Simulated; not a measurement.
The cell is SiS₂ in the CdI2 structure; cell and atoms were relaxed with r2SCAN+rVV10. Space group P-3m1 (No. 164), trigonal; conventional cell a = 3.281 Å, c = 5.893 Å, 18.31 Å³ an atom. Si is surrounded by 6 S at 2.31 Å; S is surrounded by 3 Si at 2.31 Å.

```
Si S
1.0
     3.28114    0.00000    0.00000
    -1.64057    2.84155    0.00000
     0.00000    0.00000    5.89254
Si S
1 2
Direct
  0.00000 0.00000 0.00000
  0.33333 0.66667 0.22289
  0.66667 0.33333 0.77711
```

The questions ask for values computed with a plane-wave code on this geometry. No spin polarisation. The prototype was imposed, so other structures may be more stable.

Problem. What gap does LDA give, and where are the band edges?

Solution. With LDA the valence top lies at k = (0, 0.146, -0.073) and the conduction bottom at k = (0, 0.484, 0.206), 1.22 eV higher; the smallest vertical gap, at M, is 1.82 eV.

Problem. What does r2SCANh give for the gap (6×6×4 mesh)?

Solution. r2SCANh gives an indirect gap of 2.28 eV, from k = (0, 0.146, -0.073) to k = (0, 0.484, 0.206); the least direct gap is 2.91 eV at M. The gap differs by +1.06 eV from LDA's.

Problem. How does the gap change from LDA to HSE06 (6×6×4)?

Solution. With HSE06 the valence top lies at k = (0, 0.146, -0.073) and the conduction bottom at k = (0, 0.484, 0.206), 2.23 eV higher; the smallest vertical gap, at M, is 2.85 eV. The gap differs by +1.01 eV from LDA's.

Problem. What are ε∞ and the Born charges with r2SCAN?

Solution. The clamped-ion dielectric constant comes out as 7.14 along x and y, 4.36 along z. Born charges, averaged over directions: Si +3.27, S -1.64 e.

Problem. What fraction of exact exchange does the dielectric-dependent hybrid take (1/ε∞ of PBE, averaged over directions)?

Solution. 0.148.

Where an edge lies off the special points, it is a point of the mesh or the k point where a search put PBE's edge or least direct gap, reused for the other functionals, whose own edges may lie a little apart.

Coordinates of k points refer to the reciprocal vectors of the primitive cell of the runs.

The meshes of the hybrids are coarse, so their gaps aren't converged to the digits shown.

PBE's own run along the path (1.38 eV) came before the search for the edges and missed one, so it isn't listed.

Cost: 9 timed runs behind this (inputs of 3 atoms) took 1.9 to 82 s of wall time each (median 36 s), on 2 threads of Arm Neoverse V1. Among them: LDA single point, 1.9 s; PBE band structure, 2.2 s; r2SCAN+rVV10 relaxation, 32 s; HSE06 single point, 46 s; r2SCANh single point, 58 s. Launch command: `dft run input.yaml --threads 2 --pin off --max-ram 2211MiB --backend cpu --events-out ev --progress --plain --runs-dir out`. This isn't a like-for-like benchmark. The hosts were shared, so the times are rough. The program was a development build.
